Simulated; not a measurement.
## WO3 under strain — coordination and O-17 quadrupole coupling

Cell: a diffraction structure from the COD, relaxed with PBE at fixed cell and then changed (z compressed by 3 %, ions relaxed).

```
CELL_PARAMETERS angstrom
7.29800 0.00000 0.00000
-3.64900 6.32025 0.00000
0.00000 0.00000 3.78203
ATOMIC_POSITIONS crystal
W 0.50000 0.00000 0.00000
W 0.50000 0.50000 0.00000
W 0.00000 0.50000 0.00000
O 0.50000 0.00000 0.50000
O 0.50000 0.50000 0.50000
O 0.00000 0.50000 0.50000
O 0.21126 0.42252 0.00000
O 0.78874 0.21126 0.00000
O 0.57748 0.78874 0.00000
O 0.78874 0.57748 0.00000
O 0.21126 0.78874 0.00000
O 0.42252 0.21126 0.00000
```

Atom numbers follow the list; atoms alike are taken as one site, whose name carries the number of the first.

Computed with an electronic-structure code: DFT, PBE, plane waves and PAW, scalar-relativistic, 420 eV cutoff, Γ-centred 5×5×8 k-points, Fermi–Dirac smearing 0.02 eV.

Q(O-17) = -25.58 mb.

**Question.** Rank these O sites by |C_Q|, smallest first.
A. O4: 2 W at 1.89 Å, angle 180°
B. O7: 2 W at 1.89 Å, angle 150°

**Answer.** B (1.34 MHz, η = 0.46), A (1.75 MHz, η = 0.06).

At O7 V_zz runs parallel to the line that joins its two neighbours (within 1°). At O4 V_zz points along the line of its two bonds (within 1°). Like point charges on the first shell alone (each adding as 1/d³) would give the same order.

Without spin–orbit coupling the gradients at and beside W can be off by some per cent, at some sites by more. At this changed cell the PBE pressure is 10 GPa.

Timing: the run behind this (12 atoms in its input) took 8.9 s on 4 threads of Arm Neoverse V2, with a peak memory of 0.68 GiB. The command was `dft run input.yaml --threads 4 --pin off --max-ram 8192MiB --backend cpu --events-out ev --progress --plain --runs-dir out`. The host was shared, and the program was a development build.
